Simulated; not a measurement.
All numbers below come from an electronic-structure code, DFT PBE, scalar-relativistic, plane waves, PAW. All cells share a 420 eV cutoff and Γ-centred k meshes spaced about 0.3 Å⁻¹ or finer (0.25 for metals, 2π included). No spin polarisation in the final relaxations.

These are static total energies at zero pressure. All come from trial cells, and lower structures may exist.

Task: These unrelaxed guesses for Ti4Mo are each relaxed within their symmetry. Order them by the energy at which they end, lowest first.
A.

```
CELL_PARAMETERS angstrom
0.00000 2.27000 11.35000
1.60500 0.00000 11.35000
1.60500 2.27000 0.00000
ATOMIC_POSITIONS crystal
Ti 0.60000 0.60000 0.40000
Ti 0.20000 0.20000 0.80000
Ti 0.40000 0.40000 0.60000
Ti 0.80000 0.80000 0.20000
Mo 0.00000 0.00000 0.00000
```

B.

```
CELL_PARAMETERS angstrom
-3.59000 3.59000 1.60500
3.59000 -3.59000 1.60500
3.59000 3.59000 -1.60500
ATOMIC_POSITIONS crystal
Ti 0.80000 0.60000 0.40000
Ti 0.40000 0.80000 0.20000
Ti 0.60000 0.20000 0.80000
Ti 0.20000 0.40000 0.60000
Mo 0.00000 0.00000 0.00000
```

C.

```
CELL_PARAMETERS angstrom
-1.60500 1.60500 8.02500
1.60500 -1.60500 8.02500
1.60500 1.60500 -8.02500
ATOMIC_POSITIONS crystal
Ti 0.20000 0.20000 0.00000
Ti 0.60000 0.60000 0.00000
Ti 0.40000 0.40000 0.00000
Ti 0.80000 0.80000 0.00000
Mo 0.00000 0.00000 0.00000
```

Result: B (ends in I4/m, 0 meV/atom), C (ends in I4/mmm, 51 meV/atom), A (ends in Fmmm, 68 meV/atom).

With atoms moved at random, I4/m came back. Without a clear test, and held by symmetry: I4/mmm and Fmmm. Some candidate types were left out of the draw beforehand, so a known form may be missing.

Time and hardware: 6 of the runs behind this (PBE cell relaxation; inputs of 5 atoms) took 11 s to 2.4 min of wall time each (median 41 s), on one thread of Intel Xeon 6975P-C (Granite Rapids). Launch command: `dft run input.yaml --threads 1 --pin off --max-ram 2560MiB --backend cpu --events-out ev --progress --plain --runs-dir out`. The hosts were shared, and the program was a development build.
